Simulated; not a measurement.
# The perfect armchair BP nanoribbon (N = 7, H edges)

Aim: is the armchair BP nanoribbon (N = 7, H edges) a metal or a semiconductor?

Method: DFT PBE, plane waves, PAW; relaxation of a wire's period, in the first sound run; inputs show where later runs differ.

## (1) The starting structure

The cell holds 18 atoms: 7 B, 7 P and 4 H. Cell: a = 19.055 Å, b = 7.000 Å, c = 5.580 Å, α = 90.0°, β = 90.0°, γ = 90.0°. Vacuum lies along a and b. The structure's axis is c.

## (2) Relaxation of atoms and period

Band widths follow the bond lengths, so the wire is relaxed first. The atoms and the third cell vector are free; the box across stays fixed as vacuum. A Fermi-Dirac smearing is set since the result may be a metal. The pressure printed is a third of the stress's trace over the whole box, vacuum included; only the stress along the axis is relaxed.

Contents of input.yaml:

```yaml
crystal:
  lattice:
    - [19.055, 0.0, 0.0]
    - [0.0, 7.0, 0.0]
    - [0.0, 0.0, 5.58]
  atoms:
    - { symbol: B, position: [0.246398061, 0.5, 0.0] }
    - { symbol: B, position: [0.415467308, 0.5, 0.0] }
    - { symbol: B, position: [0.584536555, 0.5, 0.0] }
    - { symbol: B, position: [0.753605802, 0.5, 0.0] }
    - { symbol: P, position: [0.246398061, 0.5, 0.333333333] }
    - { symbol: P, position: [0.415467308, 0.5, 0.333333333] }
    - { symbol: P, position: [0.584536555, 0.5, 0.333333333] }
    - { symbol: P, position: [0.753605802, 0.5, 0.333333333] }
    - { symbol: H, position: [0.183678824, 0.5, 0.456989247] }
    - { symbol: H, position: [0.816325039, 0.5, 0.456989247] }
    - { symbol: B, position: [0.330932685, 0.5, 0.5] }
    - { symbol: B, position: [0.500001932, 0.5, 0.5] }
    - { symbol: B, position: [0.669071179, 0.5, 0.5] }
    - { symbol: P, position: [0.330932685, 0.5, 0.833333333] }
    - { symbol: P, position: [0.500001932, 0.5, 0.833333333] }
    - { symbol: P, position: [0.669071179, 0.5, 0.833333333] }
    - { symbol: H, position: [0.194132031, 0.5, 0.896953405] }
    - { symbol: H, position: [0.805871833, 0.5, 0.896953405] }
kpoints:
  mp_grid: { grid: [1, 1, 15] }
scf:
  occupations: { method: fermi_dirac, width: 0.05 }
hamiltonian:
  xc: pbe
relax:
  cell: { fix: [a, b, alpha, beta, gamma] }
  max_steps: 45
  f_tol: 0.03
```

On the command line:

```sh
$ dft run input.yaml --threads 4 --pin off --max-ram 16384MiB --backend cpu --events-out ev --progress --plain --runs-dir out
```

Numbers of over 12 decimals in the logs are rounded to 6 here.

What it wrote:

```text
Engine: dft, aarch64-unknown-linux-gnu
Pseudopotentials: kind: paw
Pseudopotential: B, paw, valence charge 3, recommended cutoff 420 eV (normal), B.paw
Pseudopotential: P, paw, valence charge 5, recommended cutoff 420 eV (normal), P.paw
Pseudopotential: H, paw, valence charge 1, recommended cutoff 420 eV (normal), H.paw
Functional definition: PBE
  parameter kappa = 0.804
  parameter beta = 0.066725
  exchange = pbe_x(kappa = kappa, mu = beta*pi^2/3)
  correlation = pbe_c(beta = beta)
Crystal: 18 atoms, lattice volume = 744.288 Å³
Basis set: ecut = 420 eV, 14555 PW (Γ), exchange–correlation on 256×96×80 points (8 copies of the dense FFT grid, shifted against one another)
Bands: 48, of which v1, the nominal top of the filled ones, is band 30 counted from 1 (29 counted from 0)
Symmetry: 4 space group operations
Space group: Pmm2 (ITA 25), of the structure as read, at distance tolerance 9.1e-5 Å
k-points: 8 of 15 (time reversal used)
Non-local potential: B, projectors of the file, l = 0: 2, l = 1: 2, l = 2: 1
Non-local potential: P, projectors of the file, l = 0: 2, l = 1: 2, l = 2: 2
Non-local potential: H, projectors of the file, l = 0: 2, l = 1: 1
PAW form: soft (Blöchl's): semilocal exchange-correlation on the pseudo side does not see the compensation charge
PAW one-centre angular grid: B, 110 points (default); XC on 64 Gauss nodes
PAW one-centre angular grid: P, 110 points (default); XC on 64 Gauss nodes
PAW one-centre angular grid: H, 110 points (default); XC on 64 Gauss nodes
Initial density: superposition of atomic densities (neutral atoms: chi_scale 0, normalization atom), corrected by the library's trained network
Initial wavefunctions: pseudopotential atomic-orbital guess
Functional: x = pbe(κ = 0.804, μ = 0.219515), c = pbe(β = 0.066725)
SCF iter   1: F=—  HF=-6444.183701 eV  |F-HF|=—  |Δ(HF+E_count)|=         —  Δρ=1.59e-3  dr2=4.68e-2  ethr=1.77e-3  ⟨swp⟩=9.1  Hψ=2402  notcnv=0  defer=43
preconditioner: auto → Resta (q_TF=auto, 1.793 Å⁻¹)  ε∞=2.2  [insulator: Δε(μ)=1.370 eV  Ē_g=9.772 eV  σ=0.050 eV  W_gap=1.00  n_scr=74 (ndim 8)  ℏωp=10.5 eV  f_vac=0.555  D(μ)=0.00/eV (n_scr^D=0)  ε∞_Penn≈2.2  vacuum switching on, ρ_ref=6.9e-3 e/Å³]
SCF iter   2: F=—  HF=-6444.195241 eV  |F-HF|=—  |Δ(HF+E_count)|=   1.15e-2  Δρ=7.66e-4  dr2=1.29e-2  ethr=7.80e-5  ⟨swp⟩=3.5  Hψ=697  notcnv=0  defer=71
SCF iter   3: F=—  HF=-6444.198436 eV  |F-HF|=—  |Δ(HF+E_count)|=   3.19e-3  Δρ=4.42e-4  dr2=6.67e-3  ethr=2.15e-5  ⟨swp⟩=2.0  Hψ=499  notcnv=0  defer=71
SCF iter   4: F=—  HF=-6444.199497 eV  |F-HF|=—  |Δ(HF+E_count)|=   1.06e-3  Δρ=1.39e-4  dr2=4.06e-4  ethr=1.11e-5  ⟨swp⟩=2.5  Hψ=477  notcnv=0  defer=71
SCF iter   5: F=—  HF=-6444.199642 eV  |F-HF|=—  |Δ(HF+E_count)|=   1.45e-4  Δρ=6.09e-5  dr2=3.69e-5  ethr=6.77e-7  ⟨swp⟩=3.1  Hψ=637  notcnv=0  defer=71
SCF iter   6: F=—  HF=-6444.199530 eV  |F-HF|=—  |Δ(HF+E_count)|=   1.12e-4  Δρ=2.04e-5  dr2=5.35e-6  ethr=6.15e-8  ⟨swp⟩=2.1  Hψ=590  notcnv=0  defer=71
SCF iter   7: F=—  HF=-6444.199540 eV  |F-HF|=—  |Δ(HF+E_count)|=   1.04e-5  Δρ=5.95e-6  dr2=2.81e-7  ethr=8.91e-9  ⟨swp⟩=2.0  Hψ=495  notcnv=0  defer=71
SCF iter   8: F=-6444.199541 eV  HF=-6444.199541 eV  |F-HF|=7.46e-8  |Δ(HF+E_count)|=   1.17e-6  Δρ=2.01e-6  dr2=3.22e-8  ethr=1.67e-10  ⟨swp⟩=5.4  Hψ=1299  notcnv=0
SCF 1 converged in 8 iterations: F = -6444.199541 eV  dr2 = 3.22e-8
  greatest PAW one-centre occupation: 0.775 electrons in one spin orbital (limit 2), on the P atom at site 14 (counted from 0), in its partial waves of l = 0
relax step   1: F+E_penalty+E_count = -6444.19954129 eV  Δ(F+E_penalty+E_count) = +0.000e0 eV  max|allowed force component| = 1.377e0 eV/Å  Δτ_max = 0.0000 Å  P = -0.020 GPa  Ω = 744.288 Å³  fix = [a, b, alpha, beta, gamma]  reactions: a +0.016, b +0.320 GPa  (8 SCF iters, dr2 threshold 1.00e-7 eV, accepted)
Crystal: 18 atoms, lattice volume = 746.022 Å³
Basis set: ecut = 420 eV, 14619 PW (Γ), exchange–correlation on 256×96×80 points (8 copies of the dense FFT grid, shifted against one another)
Initial density: handed on by an earlier stage of this run
Initial wavefunctions: those handed on with the density
iter 1 solved again at ethr=9.57e-5 eV; its pass at ethr=3.10e-3 eV (dr2=5.74e-2 eV) is discarded
SCF iter   1: F=—  HF=-6444.372254 eV  |F-HF|=—  |Δ(HF+E_count)|=         —  Δρ=3.80e-3  dr2=5.76e-2  ethr=9.57e-5  ⟨swp⟩=4.8  Hψ=2148  notcnv=0  defer=1
preconditioner: auto → Resta (q_TF=auto, 1.792 Å⁻¹)  ε∞=2.2  [insulator: Δε(μ)=1.351 eV  Ē_g=9.795 eV  σ=0.050 eV  W_gap=1.00  n_scr=74 (ndim 8)  ℏωp=10.5 eV  f_vac=0.554  D(μ)=0.00/eV (n_scr^D=0)  ε∞_Penn≈2.2  vacuum switching on, ρ_ref=7.0e-3 e/Å³]
SCF iter   2: F=—  HF=-6444.362852 eV  |F-HF|=—  |Δ(HF+E_count)|=   9.40e-3  Δρ=1.80e-3  dr2=1.24e-2  ethr=9.57e-5  ⟨swp⟩=1.9  Hψ=506  notcnv=0
SCF iter   3: F=—  HF=-6444.361688 eV  |F-HF|=—  |Δ(HF+E_count)|=   1.16e-3  Δρ=3.29e-4  dr2=1.84e-3  ethr=2.06e-5  ⟨swp⟩=2.9  Hψ=676  notcnv=0
SCF iter   4: F=—  HF=-6444.361298 eV  |F-HF|=—  |Δ(HF+E_count)|=   3.90e-4  Δρ=9.04e-5  dr2=6.00e-5  ethr=3.07e-6  ⟨swp⟩=2.0  Hψ=532  notcnv=0
SCF iter   5: F=—  HF=-6444.361136 eV  |F-HF|=—  |Δ(HF+E_count)|=   1.62e-4  Δρ=3.10e-5  dr2=4.61e-5  ethr=1.00e-7  ⟨swp⟩=2.0  Hψ=598  notcnv=0
SCF iter   6: F=—  HF=-6444.361130 eV  |F-HF|=—  |Δ(HF+E_count)|=   6.34e-6  Δρ=1.14e-5  dr2=3.06e-6  ethr=7.68e-8  ⟨swp⟩=2.0  Hψ=456  notcnv=0
SCF iter   7: F=-6444.361130 eV  HF=-6444.361130 eV  |F-HF|=5.73e-8  |Δ(HF+E_count)|=   7.76e-8  Δρ=4.62e-6  dr2=1.48e-7  ethr=3.00e-9  ⟨swp⟩=5.0  Hψ=1221  notcnv=0
SCF 2 converged in 7 iterations: F = -6444.361130 eV  dr2 = 1.48e-7
  greatest PAW one-centre occupation: 0.775 electrons in one spin orbital (limit 2), on the P atom at site 6 (counted from 0), in its partial waves of l = 0
relax step   2: F+E_penalty+E_count = -6444.36112975 eV  Δ(F+E_penalty+E_count) = -1.616e-1 eV  max|allowed force component| = 5.547e-1 eV/Å  Δτ_max = 0.0753 Å  P = -0.005 GPa  Ω = 746.022 Å³  energy of the carried Pulay correction = -4.110e-4 eV  fix = [a, b, alpha, beta, gamma]  reactions: a +0.051, b +0.314 GPa  (7 SCF iters, dr2 threshold 1.80e-6 eV, accepted)
Crystal: 18 atoms, lattice volume = 744.801 Å³
Basis set: ecut = 420 eV, 14571 PW (Γ), exchange–correlation on 256×96×80 points (8 copies of the dense FFT grid, shifted against one another)
iter 1 solved again at ethr=1.90e-5 eV; its pass at ethr=3.10e-3 eV (dr2=1.14e-2 eV) is discarded
SCF iter   1: F=—  HF=-6444.387539 eV  |F-HF|=—  |Δ(HF+E_count)|=         —  Δρ=1.47e-3  dr2=1.33e-2  ethr=1.90e-5  ⟨swp⟩=3.6  Hψ=1665  notcnv=0
preconditioner: auto → Resta (q_TF=auto, 1.793 Å⁻¹)  ε∞=2.2  [insulator: Δε(μ)=1.350 eV  Ē_g=9.811 eV  σ=0.050 eV  W_gap=1.00  n_scr=74 (ndim 8)  ℏωp=10.5 eV  f_vac=0.553  D(μ)=0.00/eV (n_scr^D=0)  ε∞_Penn≈2.2  vacuum switching on, ρ_ref=7.0e-3 e/Å³]
SCF iter   2: F=—  HF=-6444.384297 eV  |F-HF|=—  |Δ(HF+E_count)|=   3.24e-3  Δρ=6.06e-4  dr2=1.52e-3  ethr=1.90e-5  ⟨swp⟩=3.0  Hψ=649  notcnv=0
SCF iter   3: F=—  HF=-6444.383892 eV  |F-HF|=—  |Δ(HF+E_count)|=   4.05e-4  Δρ=1.83e-4  dr2=1.86e-4  ethr=2.53e-6  ⟨swp⟩=3.0  Hψ=641  notcnv=0
SCF iter   4: F=—  HF=-6444.383884 eV  |F-HF|=—  |Δ(HF+E_count)|=   7.90e-6  Δρ=4.87e-5  dr2=6.69e-5  ethr=3.11e-7  ⟨swp⟩=2.6  Hψ=578  notcnv=0
SCF iter   5: F=—  HF=-6444.383875 eV  |F-HF|=—  |Δ(HF+E_count)|=   8.67e-6  Δρ=1.97e-5  dr2=6.60e-6  ethr=1.12e-7  ⟨swp⟩=2.0  Hψ=459  notcnv=0
SCF iter   6: F=-6444.383875 eV  HF=-6444.383875 eV  |F-HF|=9.27e-8  |Δ(HF+E_count)|=   4.63e-7  Δρ=6.81e-6  dr2=3.32e-7  ethr=3.00e-9  ⟨swp⟩=5.8  Hψ=1284  notcnv=0
SCF 3 converged in 6 iterations: F = -6444.383875 eV  dr2 = 3.32e-7
relax step   3: F+E_penalty+E_count = -6444.38387492 eV  Δ(F+E_penalty+E_count) = -2.275e-2 eV  max|allowed force component| = 3.824e-2 eV/Å  Δτ_max = 0.0242 Å  P = +0.098 GPa  Ω = 744.801 Å³  energy of the carried Pulay correction = -1.215e-4 eV  fix = [a, b, alpha, beta, gamma]  reactions: a -0.011, b +0.313 GPa  (6 SCF iters, dr2 threshold 1.80e-6 eV, accepted)
[...]
relax step   4: F+E_penalty+E_count = -6444.38403230 eV  Δ(F+E_penalty+E_count) = -1.574e-4 eV  max|allowed force component| = 3.494e-3 eV/Å  Δτ_max = 0.0023 Å  P = +0.106 GPa  Ω = 744.830 Å³  energy of the carried Pulay correction = -1.284e-4 eV  fix = [a, b, alpha, beta, gamma]  reactions: a +0.006, b +0.312 GPa  (5 SCF iters, dr2 threshold 9.14e-8 eV, accepted)
Initial wavefunctions: pseudopotential atomic-orbital guess (no wavefunctions were taken with the density)
iter 1 solved again at ethr=6.35e-7 eV; its pass at ethr=3.10e-3 eV (dr2=3.81e-4 eV) is discarded
SCF iter   1: F=—  HF=-6444.384224 eV  |F-HF|=—  |Δ(HF+E_count)|=         —  Δρ=6.15e-6  dr2=5.10e-8  ethr=6.35e-7  ⟨swp⟩=7.1  Hψ=3674  notcnv=0  defer=5
eigensolver tolerance schedule: the retry pair's looser diagonalisation over-reported the residual by 7465.87 of it (diagonalisation noise at an unbounded share of the residual, at the tolerance the schedule requests for it); recorded, not acted on — ethr = c·dr2/N_el stays at c = 1.0e-1
preconditioner: auto → Resta (q_TF=auto, 1.793 Å⁻¹)  ε∞=2.2  [insulator: Δε(μ)=1.357 eV  Ē_g=9.809 eV  σ=0.050 eV  W_gap=1.00  n_scr=74 (ndim 8)  ℏωp=10.5 eV  f_vac=0.553  D(μ)=0.00/eV (n_scr^D=0)  ε∞_Penn≈2.2  vacuum switching on, ρ_ref=7.0e-3 e/Å³]
SCF iter   2: F=—  HF=-6444.384092 eV  |F-HF|=—  |Δ(HF+E_count)|=   1.32e-4  Δρ=3.18e-6  dr2=1.90e-8  ethr=8.50e-11  ⟨swp⟩=4.0  Hψ=973  notcnv=0  defer=3
SCF iter   3: F=—  HF=-6444.384107 eV  |F-HF|=—  |Δ(HF+E_count)|=   1.50e-5  Δρ=1.59e-6  dr2=7.35e-9  ethr=3.17e-11  ⟨swp⟩=2.0  Hψ=524  notcnv=0  defer=3
SCF iter   4: F=—  HF=-6444.384112 eV  |F-HF|=—  |Δ(HF+E_count)|=   5.00e-6  Δρ=2.15e-7  dr2=8.53e-10  ethr=1.23e-11  ⟨swp⟩=2.4  Hψ=589  notcnv=0  defer=3
SCF iter   5: F=-6444.384112 eV  HF=-6444.384112 eV  |F-HF|=2.42e-7  |Δ(HF+E_count)|=   3.03e-8  Δρ=1.20e-7  dr2=3.79e-11  ethr=1.00e-12  ⟨swp⟩=4.0  Hψ=1522  notcnv=0
SCF 5 converged in 5 iterations: F = -6444.384112 eV  dr2 = 3.79e-11
relax step   5: F+E_penalty+E_count = -6444.38411204 eV  Δ(F+E_penalty+E_count) = -7.974e-5 eV  max|allowed force component| = 3.457e-3 eV/Å  Δτ_max = 0.0000 Å  P = +0.106 GPa  Ω = 744.830 Å³  fix = [a, b, alpha, beta, gamma]  reactions: a +0.005, b +0.309 GPa  stress off target by 3.01e-3 GPa on what of the cell is left free  SCF on the basis re-selected at this cell (its energy is not comparable with the rows above)  (5 SCF iters)
basis re-selected at this cell: Δ(F+E_penalty+E_count) = -7.974e-5 eV, ΔP = -0.001 GPa vs the last step (what re-selecting the basis moved, of the pressure what is left beyond the Pulay correction that the steps carried, after the strain that the cell walked since its last selection, with what the two solves' SCF thresholds leave and, on support functions, any second-order correction that the steps lacked; it is no m [...]
SCF converged after 5 iterations
Free energy (F): -6444.384112 eV
Harris-Foulkes:  -6444.384112 eV  (|F-HF|=2.42e-7)
Internal energy: -6444.384111 eV  (E = F + TS)
E sigma→0 (E₀):  -6444.384112 eV
Entropy (-TS):   -0.000001 eV (-0.000 meV/atom)
Fermi energy:    -1.211656 eV
--- Per-component energies (eV) ---
  E_band       = -457.883150
  E_kinetic    = 881.776077
  E_local      = -6930.068785  (includes V_loc(G=0)·N_el)
  E_nonlocal   = 328.645297
  E_hartree    = 3033.174006
  E_xc         = -685.498413
  E_vxc        = -729.556478  (∫ρ·V_xc dr)
  E_paw        = -4538.886734  (= ΣΔE_a)
  E_vpaw       = -75.022394  (= ΣTr[D̂ρ^β])
  E_aug_tail   = -0.005043  (compensation charges beyond the density's cutoff)
  E_ewald      = 1466.479482
  E_smearing   = -0.000001  (= −TS)
  E_closure    = 0.000000  (closes the sum)
  Σ components = -6444.384112   (vs F -6444.384112, Δ=0.00e0)
--- Forces (eV/Å), atoms counted from 1 ---
  atom   1  B      0.00313970    -0.00000000     0.00065440
  atom   2  B     -0.00257373     0.00000000    -0.00077077
  atom   3  B      0.00257373    -0.00000000    -0.00077077
  atom   4  B     -0.00313970     0.00000000     0.00065440
  atom   5  P     -0.00345655     0.00000000     0.00118822
  atom   6  P      0.00096853    -0.00000000    -0.00086955
  atom   7  P     -0.00096853     0.00000000    -0.00086955
  atom   8  P      0.00345655    -0.00000000     0.00118822
  atom   9  H      0.00124388    -0.00000000    -0.00028526
  atom  10  H     -0.00124388     0.00000000    -0.00028526
  atom  11  B     -0.00082123     0.00000000    -0.00073777
  atom  12  B      0.00000000     0.00000000    -0.00108264
  atom  13  B      0.00082123    -0.00000000    -0.00073777
  atom  14  P      0.00105222    -0.00000000     0.00086514
  atom  15  P     -0.00000000     0.00000000     0.00179901
  atom  16  P     -0.00105222     0.00000000     0.00086514
  atom  17  H     -0.00237729     0.00000000    -0.00040544
  atom  18  H      0.00237729    -0.00000000    -0.00040544
  max |Σ_I F_I| component: 5.70e-6 eV/Å
--- Stress (GPa, compression-positive) ---
        0.005168      -0.000000       0.000000
       -0.000000       0.309442      -0.000000
        0.000000      -0.000000       0.003013
  P = ⅓ Tr σ = 0.1059 GPa (1.059 kbar)
--- Relaxed structure (4 steps of the walk, 4 accepted, 1 SCFs on fresh bases) ---
  F+E_penalty+E_count = -6444.38411204 eV   max|allowed force component| = 3.457e-3 eV/Å   (the final SCF, on the basis selected at the relaxed cell)
  cell:  # Å, volume = 744.8297 Å³
    - [19.055, 0.0, 0.0]
    - [0.0, 7.0, 0.0]
    - [0.0, 0.0, 5.584059]
  atoms:
    - { symbol: B, position: [0.246748, 0.500000, 0.000150641] }
    - { symbol: B, position: [0.415556, 0.500000, 0.00176912] }
    - { symbol: B, position: [0.584444, 0.500000, 0.00176912] }
    - { symbol: B, position: [0.753252, 0.500000, 0.000150641] }
    - { symbol: P, position: [0.250500, 0.500000, 0.324643] }
    - { symbol: P, position: [0.415771, 0.500000, 0.335060] }
    - { symbol: P, position: [0.584229, 0.500000, 0.335060] }
    - { symbol: P, position: [0.749500, 0.500000, 0.324643] }
    - { symbol: H, position: [0.186684, 0.500000, 0.452407] }
    - { symbol: H, position: [0.813316, 0.500000, 0.452407] }
    - { symbol: B, position: [0.331798, 0.500000, 0.503079] }
    - { symbol: B, position: [0.5, 0.500000, 0.503041] }
    - { symbol: B, position: [0.668202, 0.500000, 0.503079] }
    - { symbol: P, position: [0.331157, 0.500000, 0.836615] }
    - { symbol: P, position: [0.5, 0.500000, 0.835215] }
    - { symbol: P, position: [0.668843, 0.500000, 0.836615] }
    - { symbol: H, position: [0.191669, 0.500000, 0.897757] }
    - { symbol: H, position: [0.808331, 0.500000, 0.897757] }
```

Elapsed: 33 s, on 4 threads of Arm Neoverse V1, shared host; peak memory 1.1 GiB; 2.1 min of CPU time.

The steps of the relaxation:

| step | energy less that of the first step (eV) | largest force component (eV/Å) | pressure (GPa) | volume (Å³) |
| --- | --- | --- | --- | --- |
| 1 | 0.0000 | 1.3772 | -0.02 | 744.29 |
| 2 | -0.1616 | 0.5547 | 0.00 | 746.02 |
| 3 | -0.1843 | 0.0382 | 0.10 | 744.80 |
| 4 | -0.1845 | 0.0035 | 0.11 | 744.83 |
| 5* | -0.1846 | 0.0035 | 0.11 | 744.83 |

Relaxation steps marked * repeat the geometry before them on a plane-wave basis chosen anew for their cell, so energy and pressure can jump there.

The run keeps the 4 symmetry operations that it works with, so distortions that break them were not tested.

| cell as run | before | after | change |
| --- | --- | --- | --- |
| c (Å) | 5.580 | 5.584 | +0.1 % |

The atoms that moved most (Å, along periodic axes as changes of fractional coordinates times the final cell, across vacuum about the mean position):

| atom | dx | dy | dz | length |
| --- | --- | --- | --- | --- |
| P5 | 0.078 | 0.000 | -0.049 | 0.092 |
| P8 | -0.078 | 0.000 | -0.049 | 0.092 |
| H9 | 0.057 | 0.000 | -0.026 | 0.063 |
| H10 | -0.057 | 0.000 | -0.026 | 0.063 |
| H17 | -0.047 | 0.000 | 0.004 | 0.047 |
| H18 | 0.047 | 0.000 | 0.004 | 0.047 |
| B13 | -0.017 | 0.000 | 0.017 | 0.024 |
| B11 | 0.017 | 0.000 | 0.017 | 0.024 |

This step gave:

```yaml
cell_length_along_the_wire: 5.584 Å
```

The cell's length comes to 5.584 Å with spin left out.

(Continued in part 2 of 3.)

[Logs are printed without paths, hosts, clocks, repeated set-up lines and the standing remarks that a program may print on its own settings, such as how far it seeks lower states.]

[Hosts, paths, dates, database ids (printed as entryN), source tags and the programs' standing remarks are cut or masked in the printed files.]
